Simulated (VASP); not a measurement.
Wanted: the native input for a VASP 6.6.1 run.

```yaml
Task: single point
Functional: RPBE
Potentials_or_basis: VASP PAW PBE potentials, release 64 (O, H)
Cutoff: 400 eV
k_mesh: 1 × 1 × 1
Occupations: gaussian, width 0.01 eV
Spin: no spin polarisation
Further_INCAR_settings: ALGO = Normal; EDIFF = 1e-06; NBANDS = 11; ISYM = 0
```

The structure of OH2 lies in POSCAR:

```
H2O                                     
1.0
   12.0145847441      0.0000000000      0.0000000000
    0.0000000000     12.5145847441      0.0000000000
    0.0000000000      0.0000000000     13.0145847441
  O               H             
     1     2
Selective dynamics
Direct
     0.5024678145000010    0.4982754151999984    0.5285342227999976   F   F   F
     0.4962411910127437    0.5675178108588655    0.4950717666901197   T   T   T
     0.5009411419766640    0.4469963100349058    0.4723833046146962   T   T   T
```

These files were run (other wordings do the same):

INCAR

```
PREC = Accurate
ENCUT = 400
EDIFF = 1E-6
ISMEAR = 0
SIGMA = 0.01
LREAL = False
LASPH = True
NELM = 100
ALGO = Normal
ISIF = 2
LWAVE = False
LCHARG = False
GGA = RP
NBANDS = 11
ISYM = 0
```

KPOINTS

```
Automatic mesh
0
Gamma
  1 1 1
```

Potentials or basis: VASP PAW PBE potentials, release 64 (O, H).

The run is started by

```bash
$ cat potpaw_PBE.64/O/POTCAR potpaw_PBE.64/H/POTCAR > POTCAR
$ mpirun -np 1 vasp_gam > vasp.out
```

Results of the run:

* Largest force: 0.040 eV/Å
* Gap between the frontier levels: 6.08 eV

Caveat: the PAW data sets were made with another functional, which shifts forces and pressure a little.

It took 57 s on 1 thread of Intel(R) Xeon(R) Platinum 8559C (Emerald Rapids) (shared host), peak memory 1 GiB.
